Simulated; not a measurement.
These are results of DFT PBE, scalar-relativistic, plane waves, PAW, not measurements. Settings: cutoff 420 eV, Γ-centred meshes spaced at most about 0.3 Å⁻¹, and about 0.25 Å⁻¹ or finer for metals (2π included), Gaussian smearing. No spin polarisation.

Each guess is relaxed in cell and atoms at zero pressure, on a coarse mesh first where it starts far from rest and then on a converged one. The steps can't lower the symmetry of the start, but it can rise. Energies are static (0 K, no zero-point motion).

Two unrelaxed guesses for TiAl2N3:

A. (collinear spin from parallel moments)

```
CELL_PARAMETERS angstrom
-1.65090 1.65090 7.00418
1.65090 -1.65090 7.00418
1.65090 1.65090 -7.00418
ATOMIC_POSITIONS crystal
Ti 0.00000 0.00000 0.00000
Al 0.66667 0.66667 0.00000
Al 0.33333 0.33333 0.00000
N 0.50000 0.50000 0.00000
N 0.83333 0.83333 0.00000
N 0.16667 0.16667 0.00000
```

B. (collinear spin from parallel moments)

```
CELL_PARAMETERS angstrom
3.32186 0.00000 0.00000
-1.66093 2.87682 0.00000
0.00000 0.00000 15.98067
ATOMIC_POSITIONS crystal
Ti 0.66667 0.33333 0.83310
Ti 0.33333 0.66667 0.33310
Al 0.66667 0.33333 0.16643
Al 0.66667 0.33333 0.49976
Al 0.33333 0.66667 0.66643
Al 0.33333 0.66667 0.99976
N 0.66667 0.33333 0.29357
N 0.66667 0.33333 0.62690
N 0.66667 0.33333 0.96024
N 0.33333 0.66667 0.12690
N 0.33333 0.66667 0.46024
N 0.33333 0.66667 0.79357
```

Question: Where do they end, and which end is lower?

Answer: B ends lower, by 14 meV/atom. A: I4/mmm at 12.7 Å³/atom → I4/mmm at 8.9 Å³/atom; B: P6_3mc at 12.7 Å³/atom → P6_3mc at 11.2 Å³/atom. Counting N atoms around Al and Ti (those within 1.25 times the shortest such distance or 1.15 times the sum of covalent radii), the end of A has Ti 6, Al 6 and the end of B has Ti 4, Al 4. End of A. Conventional cell: a = 2.915 Å, c = 12.616 Å. Ti is surrounded by 6 N at 2.06–2.16 Å, 4 Ti at 2.92 Å and 8 Al at 2.96 Å; around Al lie 6 N at 2.02–2.13 Å, 8 Al at 2.91–2.92 Å and 4 Ti at 2.96 Å; N on a site of symmetry 4/mmm has 4 Ti at 2.06 Å and 2 Al at 2.13 Å; 1 more site not described. End of B. Conventional cell: a = 3.164 Å, c = 15.566 Å. Ti is surrounded by 4 N at 1.97–2.07 Å; around Al on its first site lie 4 N at 1.91–1.92 Å; around N on its first site lie 1 Al at 1.92 Å and 3 Ti at 1.97 Å; 3 more sites not described.

Ends held by symmetry can be saddle points. Neither end is the lowest form computed: that has Ti and Al ordered on rock salt sites, space group P-3m1 (No. 164) and lies 29 meV/atom below the better end. The k mesh leaves some 4 meV/atom of noise in the energy of each metallic cell. Some candidate types were left out of the draw beforehand, so a known form may be missing.
